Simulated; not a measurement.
Method: DFT PBE, scalar-relativistic, plane waves, PAW. All cells share a 420 eV cutoff and Γ-centred k meshes spaced about 0.3 Å⁻¹ or finer (0.25 for metals, 2π included). No spin polarisation.

Relaxed structures of TePt2, with energies over the first row. Coordination counts Te atoms around Pt (those within 1.25 times the shortest such distance or 1.15 times the sum of covalent radii; a plus sign parts nearer from farther groups; a slash parts the counts of unlike sites).

| # | form | sites | V (Å³/atom) | coordination | ΔE (meV/atom) |
| --- | --- | --- | --- | --- | --- |
| 1 | Pmma | Te 2e; Pt 2e, 2f | 24.7 | Pt 2 | 0 |
| 2 | I4/mcm | Te 4a; Pt 8h | 19.9 | Pt 4 | 131 |

A further structure, relaxed alike:

```
Te Pt
1.0
     5.47797    0.00000    0.00000
     0.00000    4.87091    0.00000
     0.00000    0.00000    8.43707
Te Pt
4 8
Direct
  0.34588 0.75000 0.37457
  0.15412 0.25000 0.87457
  0.65412 0.25000 0.62543
  0.84588 0.75000 0.12543
  0.35997 0.75000 0.04589
  0.14003 0.25000 0.54589
  0.17432 0.75000 0.72932
  0.32568 0.25000 0.22932
  0.64002 0.25000 0.95411
  0.85998 0.75000 0.45411
  0.82568 0.25000 0.27068
  0.67432 0.75000 0.77068
```

Q: Place it among the others.

A: It falls between rows 1 and 2, 69 meV/atom above row 1, with space group Pnma (No. 62) and 18.8 Å³/atom. Counting Te atoms around Pt, this cell has Pt 2+1/5 and row 1 has Pt 2. Te is surrounded by 8 Pt at 2.73–3.14 Å; Pt on its first site has 5 Te at 2.75–3.05 Å and 6 Pt at 2.86–2.98 Å; Pt on its second site is surrounded by 2 Te at 2.73 Å, 6 Pt at 2.76–2.89 Å and 1 Te at 3.14 Å.

No dispersion correction is applied, so the spacing and binding between layers, chains or molecules are poorly described (Pmma), and this can change margins and order among such cells. These runs have no spin–orbit coupling, which can matter for Pt and Te. With atoms moved at random, row 1 came back. Row 2 and the further cell had no clear such test and can be saddle points.

Wall-clock times, where recorded: PBE cell relaxation (3 runs, 6 to 12 atoms), 2.2 to 10 min each on one thread; PBE phonon run, 18 min on 3 threads. They ran on Intel Xeon at 2.7 GHz. Launch command of the longest: `dft run input.yaml --threads 3 --pin off --max-ram 7680MiB --backend cpu --events-out ev --progress --plain --runs-dir out`. This isn't a like-for-like benchmark. The hosts were shared with other jobs. The program was a development build.
